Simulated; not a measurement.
**A decomposition energy, worked out: TaSeS**

Computed with DFT PBE, scalar-relativistic, plane waves, PAW. Settings: cutoff 420 eV, Γ-centred meshes spaced at most about 0.3 Å⁻¹, and about 0.25 Å⁻¹ or finer for metals (2π included), Gaussian smearing. No spin polarisation.

Formation energies are uncorrected and refer to the elements' standard structures at the same level.

These are static total energies at zero pressure. For metals, differences of a few meV/atom aren't resolved. No dispersion correction is applied, so the spacing and binding between layers, chains or molecules are poorly described (TaS2 R3m, TaSe2 P6_3/mmc). These runs have no spin–orbit coupling, which can matter for Ta. In TaSeS p3m1, TaS2 R3m an odd number of electrons in the primitive cell allows no gap without spin; a larger cell or a magnetic state could open one. A magnetic state wasn't ruled out in cells without spin, among them TaSeS p3m1. The reference forms of S and Se are held partly by dispersion forces, which this level lacks.

A trial sheet of TaSeS (reached from: Janus sheet of the YS2 type; relaxed: layer group p3m1 (No. 69), a = 3.440 Å, b = 3.440 Å, γ = 120.0°, thickness 3.18 Å between the outermost nuclei) has a formation energy of -0.914 eV/atom. At its composition the lowest mixture among the elements and 14 reference phases computed alike (others may be missing) consists of these:

| phase | source | ΔE_f (eV/atom) |
| --- | --- | --- |
| TaS2 (R3m) | Materials Project | -1.065 |
| TaSe2 (P6_3/mmc) | Materials Project | -0.821 |

Problem. Write the balanced decomposition and find its energy per atom, per formula unit and per mole of formula units.

Solution. Balancing Ta, Se and S gives 2 TaSeS → TaS2 + TaSe2. The left side holds 6 atoms, and the products take 3/6 (TaS2) and 3/6 (TaSe2) of them. The mixture therefore lies at 3/6 × (-1.065) + 3/6 × (-0.821) = -0.943 eV/atom. The reaction energy is -0.943 − (-0.914) = -0.029 eV/atom. Times 3 atoms that is -0.087 eV per TaSeS, and times 96.485 it is -8 kJ per mole of TaSeS. Decomposition is downhill, so the trial structure is unstable against this mixture. A margin this small is within the errors of the functional. The rivals are bulk phases, so the margin includes the cost of making a free sheet.
